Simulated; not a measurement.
PtRh:

```xyz
2
Lattice="0.0000 2.4349 2.4349 2.4349 0.0000 2.4349 2.4349 2.4349 0.0000" Properties=species:S:1:pos:R:3 pbc="T T T"
Rh    2.4349    2.4349    2.4349
Pt    0.0000    0.0000    0.0000
```

The cell was built by a generator and needn't be a form met in nature.

- Program: an electronic-structure code
- Task: relaxation of cell and atoms
- Functional: PBEsol
- Dispersion: D4
- Potentials or basis: built-in PAW
- Cutoff: 420 eV (not typed: the program's choice for these potentials)
- k mesh: 9 × 9 × 9
- Occupations: fermi-dirac, width 0.05 eV
- Spin: no spin polarisation

At the start: volume 14.44 Å³/atom.

Where does the relaxation end?

It ends after 6 steps and the volume is 16.25 Å³/atom (+12.6 %); space group Fm-3m (No. 225, to 0.05 Å).

The path:
| step | energy change (eV) | largest force (eV/Å) | volume (Å³) |
| --- | --- | --- | --- |
| 1 | 0.0000 | 0.0000 | 28.87 |
| 2 | -0.3476 | 0.0000 | 33.30 |
| 3 | -0.3608 | 0.0000 | 32.67 |
| 4 | -0.3615 | 0.0000 | 32.49 |
| 5 | -0.3615 | 0.0000 | 32.50 |
| 6 | -0.3634 | 0.0000 | 32.50 |

Final structure:
```
Rh Pt
1.0
     0.00000    2.53281    2.53281
     2.53281    0.00000    2.53281
     2.53281    2.53281    0.00000
Rh Pt
1 1
Direct
  0.50000 0.50000 0.50000
  0.00000 0.00000 0.00000
```

Caveat: the plane-wave basis is chosen anew once the cell has moved, so the energies of steps on either side of that aren't comparable; pairwise dispersion overbinds metals, which lowers pressure and volume; the PAW data sets come from PBE, with cores solved anew for the run's functional, which leaves a small shift of forces and pressure.

The PBEsol+D4 cell relaxation behind this (2 atoms in its input) needed 5.6 s of wall time on 2 threads of AMD EPYC 7R43 (Zen 3), with a peak memory of 0.38 GiB. Launch command: `dft run input.yaml --threads 2 --pin off --max-ram 5632MiB --backend cpu --events-out ev --progress --plain --runs-dir out`. The host was shared, so the time is rough. The program was a development build.
